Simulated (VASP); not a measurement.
# ZnSe in VASP: one cell, several levels of theory

What does VASP give for ZnSe built on the rocksalt prototype, strained and with displaced atoms, the cell held fixed? Runs: PBE, r2SCAN. The results are then set beside those of the unnamed code for the same cell. This is a trial cell built on a prototype, not taken from a measured structure, and it needn't be the compound's ground state.

The runs shown are made with VASP 6.6.1. PAW datasets, plane waves. No spin polarisation. The prototype was imposed, so other structures may be more stable.

### Step 1. The system as given

Space group P1 (No. 1), triclinic; conventional cell a = 3.763 Å, b = 3.769 Å, c = 3.788 Å, α = 117.4°, β = 118.1°, γ = 91.6°, 19.98 Å³ an atom. Around Zn lie 6 Se at 2.58–2.84 Å; around Se lie 6 Zn at 2.58–2.84 Å.

Coordinates:

```cif
data_structure
_symmetry_space_group_name_H-M 'P 1'
_symmetry_Int_Tables_number 1
_cell_length_a 3.7875
_cell_length_b 3.8829
_cell_length_c 3.7694
_cell_angle_alpha 61.555
_cell_angle_beta 62.610
_cell_angle_gamma 58.739
_cell_volume 39.96
loop_
_atom_site_label
_atom_site_type_symbol
_atom_site_fract_x
_atom_site_fract_y
_atom_site_fract_z
_atom_site_occupancy
Zn1 Zn 0.98720 0.99980 0.00410 1
Se1 Se 0.50040 0.49270 0.50920 1
```

### Step 2. Single point with PBE

INCAR

```
ENCUT = 520.000000
SIGMA = 0.020000
EDIFF = 1.00e-07
GGA = PE
PREC = Accurate
IBRION = -1
ISIF = 2
ISMEAR = -1
NBANDS = 16
NELM = 120
NSW = 0
LASPH = .TRUE.
LCHARG = .FALSE.
LWAVE = .FALSE.
LREAL = .FALSE.
```

KPOINTS

```
KPOINTS created by Atomic Simulation Environment
0
Gamma
6 6 6
0 0 0
```

POSCAR

```
Zn Se
 1.0000000000000000
    -0.0132000000000000    2.5787000000000000    2.7740999999999998
     2.6852000000000000   -0.0436000000000000    2.8043999999999998
     2.7027999999999999    2.6267000000000000   -0.0612000000000000
 Zn  Se
   1   1
Cartesian
  2.6827134000000004  2.5128708300000002  5.5421797199999991
  2.6926585200000002  2.6064153999999999  2.7387244799999997
```

The run uses the recommended PBE PAW datasets (18 valence electrons a neutral cell).

OSZICAR:

```text
N       E                     dE             d eps       ncg     rms          rms(c)
DAV:   1     0.850108744736E+02    0.85011E+02   -0.88893E+03  3592   0.134E+03
DAV:   2    -0.700885354092E+00   -0.85712E+02   -0.80357E+02  4088   0.254E+02
DAV:   3    -0.570097196613E+01   -0.50001E+01   -0.49753E+01  4408   0.589E+01
DAV:   4    -0.573664899800E+01   -0.35677E-01   -0.35666E-01  4336   0.519E+00
DAV:   5    -0.573679322561E+01   -0.14423E-03   -0.14423E-03  4544   0.318E-01    0.418E+00
DAV:   6    -0.540317369328E+01    0.33362E+00   -0.59963E-01  4976   0.226E+01    0.332E+00
DAV:   7    -0.537558108558E+01    0.27593E-01   -0.13819E-01  4312   0.343E+00    0.143E+00
DAV:   8    -0.537343689003E+01    0.21442E-02   -0.52612E-03  4784   0.761E-01    0.427E-01
DAV:   9    -0.537324875607E+01    0.18813E-03   -0.12539E-03  4664   0.308E-01    0.563E-02
DAV:  10    -0.537327330895E+01   -0.24553E-04   -0.89686E-05  4496   0.951E-02    0.196E-02
DAV:  11    -0.537327825506E+01   -0.49461E-05   -0.11347E-05  4824   0.511E-02    0.544E-03
DAV:  12    -0.537327833709E+01   -0.82026E-07   -0.12533E-06  4520   0.119E-02    0.119E-03
DAV:  13    -0.537327815635E+01    0.18074E-06   -0.85357E-08  3816   0.220E-03    0.398E-04
DAV:  14    -0.537327817544E+01   -0.19091E-07   -0.56742E-09  2240   0.676E-04
   1 F= -.53732782E+01 E0= -.53727862E+01  d E =-.983872E-03
```

Parts of OUTCAR:

```text
k-points           NKPTS =    112   k-points in BZ     NKDIM =    112   number of bands    NBANDS=     16

   NELECT =      18.0000    total number of electrons

   dimension x,y,z NGX =    28 NGY =   30 NGZ =   28
   dimension x,y,z NGXF=    56 NGYF=   60 NGZF=   56

  energy-cutoff  :      520.00
  volume of cell :       39.96
      direct lattice vectors                 reciprocal lattice vectors
    -0.013200000  2.578700000  2.774100000    -0.184275257  0.193795199  0.179455638
     2.685200000 -0.043600000  2.804400000     0.186299673 -0.187613103  0.175284620
     2.702800000  2.626700000 -0.061200000     0.184000180  0.187337872 -0.173266778

 k-points in reciprocal lattice and weights: KPOINTS created by Atomic Simulation Env
   0.00000000  0.00000000  0.00000000       0.005
   0.16666667  0.00000000 -0.00000000       0.009
   0.33333333  0.00000000 -0.00000000       0.009
   0.50000000  0.00000000 -0.00000000       0.005
   0.00000000  0.16666667 -0.00000000       0.009
   0.16666667  0.16666667 -0.00000000       0.009
   0.33333333  0.16666667  0.00000000       0.009
   0.50000000  0.16666667 -0.00000000       0.009
[... 104 more k-points ...]

 E-fermi :   2.9020

 k-point     1 :       0.0000    0.0000    0.0000
  band No.  band energies     occupation
      1     -10.7633      2.00000
      2      -3.7647      2.00000
      3      -3.7622      2.00000
      4      -3.7504      2.00000
      5      -3.7315      2.00000
      6      -3.7118      2.00000
      7       2.0707      2.00000
      8       2.3616      2.00000
      9       2.6951      1.99994
     10       3.3296      0.00000
     11      10.9821      0.00000
     12      11.3092      0.00000
     13      11.6258      0.00000
     14      11.7651      0.00000
     15      12.5854      0.00000
     16      13.4923      0.00000

 k-point     2 :       0.1667    0.0000   -0.0000
  band No.  band energies     occupation
      1     -10.5018      2.00000
      2      -3.8258      2.00000
      3      -3.7966      2.00000
      4      -3.7639      2.00000
      5      -3.7212      2.00000
      6      -3.7014      2.00000
      7       0.1629      2.00000
      8       2.2571      2.00000
      9       2.5470      2.00000
     10       5.2577      0.00000
     11       9.3790      0.00000
     12      10.2471      0.00000
     13      10.7326      0.00000
     14      12.0549      0.00000
     15      12.4746      0.00000
     16      12.5873      0.00000

 k-point     3 :       0.3333    0.0000   -0.0000
  band No.  band energies     occupation
      1      -9.8650      2.00000
      2      -3.9681      2.00000
      3      -3.9147      2.00000
      4      -3.8772      2.00000
      5      -3.6622      2.00000
      6      -3.6605      2.00000
      7      -1.9341      2.00000
      8       2.4455      2.00000
      9       2.6401      2.00000
     10       6.0756      0.00000
     11       7.9685      0.00000
     12       8.6952      0.00000
     13       9.2092      0.00000
     14      13.0694      0.00000
     15      14.1797      0.00000
     16      14.6990      0.00000

 k-point     4 :       0.5000    0.0000   -0.0000
  band No.  band energies     occupation
      1      -9.4522      2.00000
      2      -4.1976      2.00000
      3      -3.9984      2.00000
      4      -3.9343      2.00000
      5      -3.6397      2.00000
      6      -3.6303      2.00000
      7      -2.6535      2.00000
      8       2.4739      2.00000
      9       2.8133      1.97661
     10       5.9428      0.00000
     11       7.5609      0.00000
     12       7.9926      0.00000
     13       8.7492      0.00000
     14      14.9701      0.00000
     15      16.1951      0.00000
     16      17.3707      0.00000

 k-point     5 :       0.0000    0.1667   -0.0000
  band No.  band energies     occupation
      1     -10.5115      2.00000
      2      -3.8222      2.00000
      3      -3.7996      2.00000
      4      -3.7682      2.00000
      5      -3.7164      2.00000
      6      -3.6997      2.00000
      7       0.0484      2.00000
      8       2.3473      2.00000
      9       2.6134      2.00000
     10       5.2722      0.00000
     11       9.4592      0.00000
     12      10.0789      0.00000
     13      10.9347      0.00000
     14      12.1969      0.00000
     15      12.4159      0.00000
     16      12.7667      0.00000

 k-point     6 :       0.1667    0.1667   -0.0000
  band No.  band energies     occupation
      1     -10.4706      2.00000
      2      -3.8251      2.00000
      3      -3.7832      2.00000
      4      -3.7499      2.00000
      5      -3.7099      2.00000
      6      -3.6928      2.00000
      7       0.6571      2.00000
      8       1.6728      2.00000
      9       1.9448      2.00000
     10       5.3921      0.00000
     11       8.3899      0.00000
     12       9.7712      0.00000
     13      11.6471      0.00000
     14      12.0255      0.00000
     15      14.3383      0.00000
     16      14.7133      0.00000

 k-point     7 :       0.3333    0.1667    0.0000
  band No.  band energies     occupation
      1      -9.9995      2.00000
      2      -3.8851      2.00000
      3      -3.8228      2.00000
      4      -3.8054      2.00000
      5      -3.6720      2.00000
      6      -3.6556      2.00000
      7      -1.0654      2.00000
      8       1.5683      2.00000
      9       1.7723      2.00000
     10       5.2771      0.00000
     11       8.2168      0.00000
     12       9.7737      0.00000
     13      10.8622      0.00000
     14      12.3019      0.00000
     15      14.8327      0.00000
     16      15.5195      0.00000

 k-point     8 :       0.5000    0.1667   -0.0000
  band No.  band energies     occupation
      1      -9.4640      2.00000
      2      -4.0012      2.00000
      3      -3.9321      2.00000
      4      -3.8739      2.00000
      5      -3.6340      2.00000
      6      -3.6299      2.00000
      7      -2.3612      2.00000
      8       1.0586      2.00000
      9       2.1133      2.00000
     10       5.6747      0.00000
     11       7.8570      0.00000
     12       9.2649      0.00000
     13      10.7323      0.00000
     14      13.1941      0.00000
     15      16.3463      0.00000
     16      16.7496      0.00000

[... the tables of k-points 9 to 112 left out ...]

  Total       -0.3475137      0.2202111     -0.8471269     -0.0060137      0.3077708      0.1024444
  in kB      -13.9333799      8.8292482    -33.9651093     -0.2411148     12.3399065      4.1074550
  external PRESSURE =     -13.0230803 kB  Pullay stress =       0.0000000 kB

 POSITION                                       TOTAL-FORCE (eV/Angst)
 -----------------------------------------------------------------------------------
      2.68271      2.51287      5.54218         0.001179      0.074601     -0.024572
      2.69266      2.60642      2.73872        -0.001179     -0.074601      0.024572
 -----------------------------------------------------------------------------------
    total drift:                                0.001017      0.000121     -0.000292

  FREE ENERGIE OF THE ION-ELECTRON SYSTEM (eV)
  ---------------------------------------------------
  free  energy   TOTEN  =        -5.3732781754 eV

  energy  without entropy=       -5.3722943030  energy(sigma->0) =       -5.37278624
```

At the PBE level the bands overlap by 1.27 eV among the points of the k mesh: a metal. The pressure is -1.30 GPa, and the largest force is 0.079 eV/Å, on atom 1 (Zn).

### Step 3. r2SCAN at this geometry

INCAR: that of step 2 with these lines changed.

```diff
@@ -3,3 +3,4 @@
 EDIFF = 1.00e-07
-GGA = PE
+ALGO = Normal
+METAGGA = R2SCAN
 PREC = Accurate
```

KPOINTS is that of step 2.

POSCAR is that of step 2.

OSZICAR:

```text
N       E                     dE             d eps       ncg     rms          rms(c)
DAV:   1     0.658511971459E+02    0.65851E+02   -0.90956E+03  3600   0.137E+03
DAV:   2    -0.217391421029E+02   -0.87590E+02   -0.82213E+02  4072   0.261E+02
DAV:   3    -0.269841009548E+02   -0.52450E+01   -0.52181E+01  4392   0.618E+01
DAV:   4    -0.270201836101E+02   -0.36083E-01   -0.36073E-01  4352   0.537E+00
DAV:   5    -0.270203114450E+02   -0.12783E-03   -0.12783E-03  4488   0.303E-01    0.440E+00
DAV:   6    -0.242215810210E+02    0.27987E+01   -0.13820E+00  3856   0.305E+01    0.434E+00
DAV:   7    -0.241886055225E+02    0.32975E-01   -0.30950E-01  4576   0.796E+00    0.195E+00
DAV:   8    -0.242048462547E+02   -0.16241E-01   -0.33110E-02  3816   0.185E+00    0.536E-01
DAV:   9    -0.242070886043E+02   -0.22423E-02   -0.41809E-03  5680   0.115E+00    0.774E-02
DAV:  10    -0.242071935518E+02   -0.10495E-03   -0.10430E-03  4176   0.374E-01    0.439E-02
DAV:  11    -0.242071889042E+02    0.46476E-05   -0.22182E-04  4752   0.248E-01    0.402E-02
DAV:  12    -0.242071853256E+02    0.35787E-05   -0.49438E-05  4592   0.123E-01    0.548E-03
DAV:  13    -0.242071911431E+02   -0.58175E-05   -0.38032E-06  4864   0.341E-02    0.227E-03
DAV:  14    -0.242071916636E+02   -0.52052E-06   -0.35936E-07  3832   0.589E-03    0.797E-04
DAV:  15    -0.242071919497E+02   -0.28603E-06   -0.17872E-08  2296   0.122E-03    0.159E-04
DAV:  16    -0.242071919644E+02   -0.14712E-07   -0.27793E-09  2096   0.108E-03
   1 F= -.24207192E+02 E0= -.24206705E+02  d E =-.974880E-03
```

OUTCAR, selected sections:

```text
k-points           NKPTS =    112   k-points in BZ     NKDIM =    112   number of bands    NBANDS=     16

   NELECT =      18.0000    total number of electrons

   dimension x,y,z NGX =    28 NGY =   30 NGZ =   28
   dimension x,y,z NGXF=    56 NGYF=   60 NGZF=   56

  energy-cutoff  :      520.00
  volume of cell :       39.96
      direct lattice vectors                 reciprocal lattice vectors
    -0.013200000  2.578700000  2.774100000    -0.184275257  0.193795199  0.179455638
     2.685200000 -0.043600000  2.804400000     0.186299673 -0.187613103  0.175284620
     2.702800000  2.626700000 -0.061200000     0.184000180  0.187337872 -0.173266778

 k-points in reciprocal lattice and weights: KPOINTS created by Atomic Simulation Env
   0.00000000  0.00000000  0.00000000       0.005
   0.16666667  0.00000000 -0.00000000       0.009
   0.33333333  0.00000000 -0.00000000       0.009
   0.50000000  0.00000000 -0.00000000       0.005
   0.00000000  0.16666667 -0.00000000       0.009
   0.16666667  0.16666667 -0.00000000       0.009
   0.33333333  0.16666667  0.00000000       0.009
   0.50000000  0.16666667 -0.00000000       0.009
[... 104 more k-points ...]

 E-fermi :   2.6099

 k-point     1 :       0.0000    0.0000    0.0000
  band No.  band energies     occupation
      1     -11.4880      2.00000
      2      -4.2462      2.00000
      3      -4.2359      2.00000
      4      -4.2301      2.00000
      5      -4.2038      2.00000
      6      -4.1855      2.00000
      7       1.7661      2.00000
      8       2.0643      2.00000
      9       2.4045      1.99993
     10       3.7070      0.00000
     11      11.2451      0.00000
     12      11.6468      0.00000
     13      12.0282      0.00000
     14      12.0432      0.00000
     15      13.0940      0.00000
     16      14.0023      0.00000

 k-point     2 :       0.1667    0.0000   -0.0000
  band No.  band energies     occupation
      1     -11.2183      2.00000
      2      -4.3129      2.00000
      3      -4.2818      2.00000
      4      -4.2337      2.00000
      5      -4.1930      2.00000
      6      -4.1751      2.00000
      7      -0.0309      2.00000
      8       1.9561      2.00000
      9       2.2528      2.00000
     10       5.5279      0.00000
     11       9.6859      0.00000
     12      10.5636      0.00000
     13      11.0440      0.00000
     14      12.3820      0.00000
     15      12.8511      0.00000
     16      12.9806      0.00000

 k-point     3 :       0.3333    0.0000   -0.0000
  band No.  band energies     occupation
      1     -10.5636      2.00000
      2      -4.4561      2.00000
      3      -4.3955      2.00000
      4      -4.3513      2.00000
      5      -4.1362      2.00000
      6      -4.1351      2.00000
      7      -2.2272      2.00000
      8       2.1403      2.00000
      9       2.3453      2.00000
     10       6.3891      0.00000
     11       8.2148      0.00000
     12       8.9440      0.00000
     13       9.5372      0.00000
     14      13.5370      0.00000
     15      14.5776      0.00000
     16      15.1017      0.00000

 k-point     4 :       0.5000    0.0000   -0.0000
  band No.  band energies     occupation
      1     -10.1413      2.00000
      2      -4.6427      2.00000
      3      -4.4892      2.00000
      4      -4.4238      2.00000
      5      -4.1154      2.00000
      6      -4.1050      2.00000
      7      -3.0089      2.00000
      8       2.1650      2.00000
      9       2.5166      1.98137
     10       6.2490      0.00000
     11       7.7950      0.00000
     12       8.2114      0.00000
     13       9.0894      0.00000
     14      15.5745      0.00000
     15      16.6045      0.00000
     16      17.8074      0.00000

 k-point     5 :       0.0000    0.1667   -0.0000
  band No.  band energies     occupation
      1     -11.2286      2.00000
      2      -4.3093      2.00000
      3      -4.2842      2.00000
      4      -4.2365      2.00000
      5      -4.1897      2.00000
      6      -4.1736      2.00000
      7      -0.1555      2.00000
      8       2.0489      2.00000
      9       2.3224      2.00000
     10       5.5531      0.00000
     11       9.7723      0.00000
     12      10.3844      0.00000
     13      11.2537      0.00000
     14      12.5108      0.00000
     15      12.8190      0.00000
     16      13.1495      0.00000

 k-point     6 :       0.1667    0.1667   -0.0000
  band No.  band energies     occupation
      1     -11.1864      2.00000
      2      -4.3137      2.00000
      3      -4.2472      2.00000
      4      -4.2348      2.00000
      5      -4.1817      2.00000
      6      -4.1676      2.00000
      7       0.5051      2.00000
      8       1.3677      2.00000
      9       1.6424      2.00000
     10       5.5896      0.00000
     11       8.7069      0.00000
     12      10.0237      0.00000
     13      12.0292      0.00000
     14      12.3865      0.00000
     15      14.8089      0.00000
     16      15.2274      0.00000

 k-point     7 :       0.3333    0.1667    0.0000
  band No.  band energies     occupation
      1     -10.7015      2.00000
      2      -4.3707      2.00000
      3      -4.3065      2.00000
      4      -4.2735      2.00000
      5      -4.1469      2.00000
      6      -4.1312      2.00000
      7      -1.3171      2.00000
      8       1.2725      2.00000
      9       1.4789      2.00000
     10       5.4649      0.00000
     11       8.5321      0.00000
     12      10.0608      0.00000
     13      11.1918      0.00000
     14      12.7447      0.00000
     15      15.2888      0.00000
     16      15.9549      0.00000

 k-point     8 :       0.5000    0.1667   -0.0000
  band No.  band energies     occupation
      1     -10.1527      2.00000
      2      -4.4646      2.00000
      3      -4.4132      2.00000
      4      -4.3589      2.00000
      5      -4.1100      2.00000
      6      -4.1060      2.00000
      7      -2.6888      2.00000
      8       0.7801      2.00000
      9       1.8182      2.00000
     10       5.8706      0.00000
     11       8.1475      0.00000
     12       9.5168      0.00000
     13      11.1268      0.00000
     14      13.6219      0.00000
     15      16.8855      0.00000
     16      17.2724      0.00000

[... the tables of k-points 9 to 112 left out ...]

  Total       -0.9204004     -0.4062529     -1.3486953     -0.0062682      0.3533657      0.1216436
  in kB      -36.9029692    -16.2884973    -54.0752278     -0.2513219     14.1680110      4.8772352
  external PRESSURE =     -35.7555648 kB  Pullay stress =       0.0000000 kB

 POSITION                                       TOTAL-FORCE (eV/Angst)
 -----------------------------------------------------------------------------------
      2.68271      2.51287      5.54218        -0.003461      0.058557     -0.022540
      2.69266      2.60642      2.73872         0.003461     -0.058557      0.022540
 -----------------------------------------------------------------------------------
    total drift:                               -0.011863     -0.008638      0.008364

  FREE ENERGIE OF THE ION-ELECTRON SYSTEM (eV)
  ---------------------------------------------------
  free  energy   TOTEN  =       -24.2071919644 eV

  energy  without entropy=      -24.2062170840  energy(sigma->0) =      -24.20670452
```

At the r2SCAN level the bands overlap by 0.86 eV among the points of the k mesh: a metal or semimetal. Pressure: -3.58 GPa, and the largest force is 0.063 eV/Å, on atom 1 (Zn).

### Step 4. What came out

| level | gap (eV) | pressure (GPa) | largest force (eV/Å) | unnamed code: gap (eV) | unnamed code: pressure (GPa) | unnamed code: force (eV/Å) |
| --- | --- | --- | --- | --- | --- | --- |
| PBE | -1.27* | -1.30 | 0.079 | -1.26 | -1.48 | 0.074 |
| r2SCAN | -0.86* | -3.58 | 0.063 | -0.85 | -3.72 | 0.065 |

A negative gap is an overlap of bands. A star marks a gap among the mesh's points alone.

No gap over 0.02 eV opens at any of these levels. At this one volume the pressure spans -3.6 GPa (r2SCAN) to -1.3 GPa (PBE): PBE wants the largest cell and r2SCAN the smallest. Forces up to 0.08 eV/Å (PBE) show atoms off their equilibrium places at that level; the least is 0.063 eV/Å (r2SCAN). Each program uses its own PAW datasets and cutoff. VASP's cell holds 18 valence electrons and the unnamed code's 28.
